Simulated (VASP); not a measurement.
Set up this calculation in VASP 6.6.1, as the native input.

| Item | Value |
| --- | --- |
| Task | single point |
| Functional | PBE |
| Potentials or basis | VASP PAW PBE potentials, release 64 (Ag) |
| Cutoff | 520 eV |
| k mesh | 18 × 18 × 6 |
| Occupations | methfessel-paxton, width 0.1 eV |
| Spin | no spin polarisation |
| Dipole correction | no |
| Further INCAR settings | ALGO = Normal; EDIFF = 1e-07; NBANDS = 42 |

The structure of Ag (an interface model) lies in POSCAR:

```
Ag                                      
1.0
    2.9307737300      0.0000000000      0.0000000000
   -1.4653869200      2.5381245400      0.0000000000
    0.0000000000      0.0000000000     14.3713898815
  Ag            
     6
Direct
     0.0000000000000000    0.0000000000000000    1.0000000000000000
     0.3333330000000032    0.6666669999999968    0.1667056229582347
     0.6666669999999968    0.3333330000000032    0.3332944470417640
     0.0000000000000000    0.0000000000000000    0.5000000699999987
     0.6666669999999968    0.3333330000000032    0.6667056929582335
     0.3333330000000032    0.6666669999999968    0.8332945170417626
```

The cell was built by a generator and needn't be a form met in nature.

The input as run:

INCAR

```
PREC = Accurate
ENCUT = 520
EDIFF = 1E-7
ISMEAR = 1
SIGMA = 0.1
LREAL = False
LASPH = True
NELM = 80
ALGO = Normal
ISIF = 2
LWAVE = False
LCHARG = False
GGA = PE
NBANDS = 42
KPAR = 2
```

KPOINTS

```
regular mesh
0
Gamma
  18 18 6
```

Potentials or basis: VASP PAW PBE potentials, release 64 (Ag).

Command:

```console
$ cat potpaw_PBE.64/Ag/POTCAR > POTCAR
$ mpirun -np 2 vasp_std > vasp.out
```

Results of the run:

The pressure is 0.1 GPa, the largest force is 0.007 eV/Å and the band gap on the k mesh is none (metal or under the smearing width).

Run time: 2.4 min on 2 MPI ranks on Intel(R) Xeon(R) 6975P-C (Granite Rapids) (shared host), peak memory 0.56 GiB a rank.
